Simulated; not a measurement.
Crystal: AlP.

```
Al P
1.0
     3.55923    0.00000    0.00000
     0.00000    3.55923    0.00000
     0.00000    0.00000    3.55923
Al P
1 1
Direct
  0.50000 0.50000 0.50000
  0.00000 0.00000 0.00000
```

The cell was built by a generator and needn't be a form met in nature.

```yaml
Program: an electronic-structure code
Task: relaxation of cell and atoms
Functional: revPBE
Potentials_or_basis: built-in PAW
Cutoff: "420 eV (not typed: the program's choice for these potentials)"
k_mesh: 8 × 8 × 8
Occupations: fermi-dirac, width 0.05 eV
Spin: no spin polarisation
```

At the start: volume 22.54 Å³/atom.

Problem. How do energy, volume and symmetry change on relaxing?

Solution. It ends after 7 steps and the volume is 15.35 Å³/atom (-31.9 %); space group Pm-3m (No. 221, to 0.05 Å).

The path:
```tsv
step	energy change (eV)	largest force (eV/Å)	volume (Å³)
1	0.0000	0.0000	45.09
2	-0.5321	0.0000	38.81
3	-0.8800	0.0000	33.14
4	-0.9068	0.0000	29.21
5	-0.9287	0.0000	30.62
6	-0.9287	0.0000	30.71
7	-0.9279	0.0000	30.71
```

Final structure:
```yaml
crystal:
  lattice:
    - [3.13139, 0.00000, 0.00000]
    - [0.00000, 3.13139, 0.00000]
    - [0.00000, 0.00000, 3.13139]
  atoms:
    - { symbol: Al, position: [0.50000, 0.50000, 0.50000] }
    - { symbol: P, position: [0.00000, 0.00000, 0.00000] }
```

Caveat: the volume moved by over 15 %; the plane-wave basis is chosen anew once the cell has moved, so the energies of steps on either side of that aren't comparable; the PAW data sets come from PBE, with cores solved anew for the run's functional, which leaves a small shift of forces and pressure.

The revPBE cell relaxation behind this (2 atoms in its input) took 7.2 s of wall time on 2 threads of Intel Xeon at 2.7 GHz, with a peak memory of 0.33 GiB. The command was `dft run input.yaml --threads 2 --pin off --max-ram 5632MiB --backend cpu --events-out ev --progress --plain --runs-dir out`. The host was shared, so the time is rough. The program was a development build.
